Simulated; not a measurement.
What DFT gives for Li3SBr

```xyz
5
Lattice="4.3209 0.0000 0.0000 0.0000 4.3209 0.0000 0.0000 0.0000 4.3209" Properties=species:S:1:pos:R:3 pbc="T T T"
Li    2.1605    0.0000    0.0000
Li    0.0000    2.1605    0.0000
Li    0.0000    0.0000    2.1605
Br    2.1605    2.1605    2.1605
S     0.0000    0.0000    0.0000
```

Single point with r2SCAN, no spin polarisation. Cutoff 500 eV, PAW datasets, 6×6×6 Γ-centred k mesh, fermi-dirac filling (width 0.1 eV).

**Charges.** Bader charges in e: Li +0.88, S -1.74, Br -0.92. In the mean Li gives up most and S takes most.
**Contacts.** Li–S at 2.16 Å: least valence density 0.23 e/Å³ and ELF 0.11 there, a closed-shell (ionic or weak) contact. Br–Li at 3.06 Å: least valence density 0.04 e/Å³ and ELF 0.01 there, so no covalent bond. These are pseudo-fields; inside the PAW spheres they differ from the all-electron ones.
**Stress.** The pressure is 9.3 GPa (compression positive), so with the atoms held at these fractions the cell would first expand.
**Formation energy.** -1.39 eV an atom against the elements' usual phases (free molecules for gases, crystals otherwise, with no correction for O₂ or N₂), so it is bound against them; other compounds may still compete. Relaxing would lower it.
**Electronic structure.** The gap is 4.18 eV, direct at the points sampled.

Origin: a known structure type with other elements, at an estimated volume, so it need not be a known compound.

Timing: the run behind this (5 atoms in its input) took 29 s of wall time on one thread (processor not recorded). The program was a development build.
